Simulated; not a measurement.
input.yaml

```yaml
crystal:
  lattice:
    - [-1.4636513664, 1.4636513664, 1.4636513664]
    - [1.4636513664, -1.4636513664, 1.4636513664]
    - [1.4636513664, 1.4636513664, -1.4636513664]
  atoms:
    - { symbol: V, position: [0.0, 0.0, 0.0] }
hamiltonian:
  xc: lda
  pseudopotentials:
    kind: paw
    paw:
      V: "pseudopotentials/V.paw"
basis:
  ecutwfc: 420
  fft_grid_basis: typed
kpoints:
  mp_grid: { grid: [15, 15, 15], shift: [0, 0, 0] }
magnetization:
  spin_polarized: false
scf:
  occupations: { method: methfessel_paxton, width: 0.6 }
  lower_state_search: "off"
output:
  stress: true
```

Terminal output

```
Warning: the record states the generating functional pbe (its physics header spells it `PBE`), which answers neither for hamiltonian.xc's functional nor for the lda family's — results may be inconsistent (PPs are generated against a specific XC)
Engine: dft, aarch64-unknown-linux-gnu
Pseudopotentials: kind: paw
Pseudopotential: V, paw, valence charge 13, recommended cutoff 420 eV (normal) 
Functional definition: SPW92
  exchange = slater_x
  correlation = pw_c
Crystal: 1 atoms, lattice volume = 12.542 Å³
Basis set: ecut = 420 eV, 225 PW (Γ)
Bands: 11, of which v1, the nominal top of the filled ones, is band 7 counted from 1 (6 counted from 0)
Symmetry: 48 space group operations
Space group: Im-3m (ITA 229), of the structure as read, at distance tolerance 2.3e-5 Å
k-points: 120 of 3375
Non-local potential: V, projectors of the file, l = 0: 3, l = 1: 2, l = 2: 3, l = 3: 1
PAW form: soft (Blöchl's): semilocal exchange-correlation on the pseudo side does not see the compensation charge
PAW frozen core: V, regenerated for the run's functional, and the local potential with it (the file was generated under x = pbe(κ = 0.804, μ = 0.2195149727645171), c = pbe(β = 0.06672455060314922))
PAW one-centre angular grid: V, 590 points (default); XC on 64 Gauss nodes
Initial density: superposition of atomic densities (neutral atoms: chi_scale 0, normalization atom), corrected by the library's trained network
Initial wavefunctions: pseudopotential atomic-orbital guess
Functional: x = slater, c = lda
SCF iter   1: F=—  HF=-2860.467085 eV  |F-HF|=—  |Δ(HF+E_count)|=         —  Δρ=8.28e-3  dr2=2.01e-3  ethr=1.77e-3  ⟨swp⟩=3.3  Hψ=5626  notcnv=0
SCF iter   2: F=—  HF=-2860.466749 eV  |F-HF|=—  |Δ(HF+E_count)|=   3.36e-4  S|Δr|=    0.00e0  Δρ=3.91e-3  dr2=4.67e-4  ethr=1.55e-5  ⟨swp⟩=1.0  Hψ=2280  notcnv=0
SCF iter   3: F=—  HF=-2860.466723 eV  |F-HF|=—  |Δ(HF+E_count)|=   2.57e-5  S|Δr|=    0.00e0  Δρ=9.33e-4  dr2=8.08e-5  ethr=3.59e-6  ⟨swp⟩=1.4  Hψ=1410  notcnv=0
SCF iter   4: F=—  HF=-2860.466696 eV  |F-HF|=—  |Δ(HF+E_count)|=   2.75e-5  S|Δr|=    0.00e0  Δρ=8.08e-5  dr2=1.51e-7  ethr=6.22e-7  ⟨swp⟩=3.0  Hψ=2251  notcnv=0
SCF iter   5: F=-2860.466696 eV  HF=-2860.466696 eV  |F-HF|=1.25e-9  |Δ(HF+E_count)|=   9.52e-9  S|Δr|=    0.00e0  Δρ=1.31e-5  dr2=5.24e-9  ethr=7.69e-10  ⟨swp⟩=3.2  Hψ=3466  notcnv=0
SCF 1 converged in 5 iterations: F = -2860.466696 eV  dr2 = 5.24e-9
SCF converged after 5 iterations
Stability not checked: this state was not tested for a lower state beside it, because cold or Methfessel-Paxton smearing, or corrected tetrahedra, fill the levels in a way that the test cannot read (fill_not_monotonic; see scf.lower_state_search)
Free energy (F): -2860.466696 eV
Harris-Foulkes:  -2860.466696 eV  (|F-HF|=1.25e-9)
Internal energy: -2860.442452 eV  (E = F + TS)
E sigma→0 (E₀):  -2860.460635 eV
Entropy (-TS):   -0.024244 eV (-24.244 meV/atom)
Fermi energy:    17.636335 eV
--- Per-component energies (eV) ---
  E_band       = -126.880248
  E_kinetic    = 338.390922
  E_local      = -848.329419  (includes V_loc(G=0)·N_el)
  E_nonlocal   = -40.313369
  E_hartree    = 394.326431
  E_xc         = -130.075108
  E_vxc        = -165.855325  (∫ρ·V_xc dr)
  E_paw        = -1062.095349  (= ΣΔE_a)
  E_vpaw       = -199.427984  (= ΣTr[D̂ρ^β])
  E_aug_tail   = 0.000252  (compensation charges beyond the density's cutoff)
  E_ewald      = -1512.692962
  E_core_change = 0.346150  (= ΣΔE_core)
  E_smearing   = -0.024244  (= −TS)
  E_closure    = 0.000000  (closes the sum)
  Σ components = -2860.466696   (vs F -2860.466696, Δ=0.00e0)
--- Stress (GPa, compression-positive) ---
       -0.239851      -0.000000      -0.000000
       -0.000000      -0.239851       0.000000
       -0.000000       0.000000      -0.239851
  P = ⅓ Tr σ = -0.2399 GPa (-2.399 kbar)
```

Launched by

```sh
dft run input.yaml --threads 2 --pin off --max-ram 5120MiB --backend cpu --events-out ev --progress --plain --runs-dir out
```

On 2 threads of Arm Neoverse V2 (shared host) this took about 0.53 s of wall time and 0.88 s of CPU time, with 0.26 GiB at the peak.
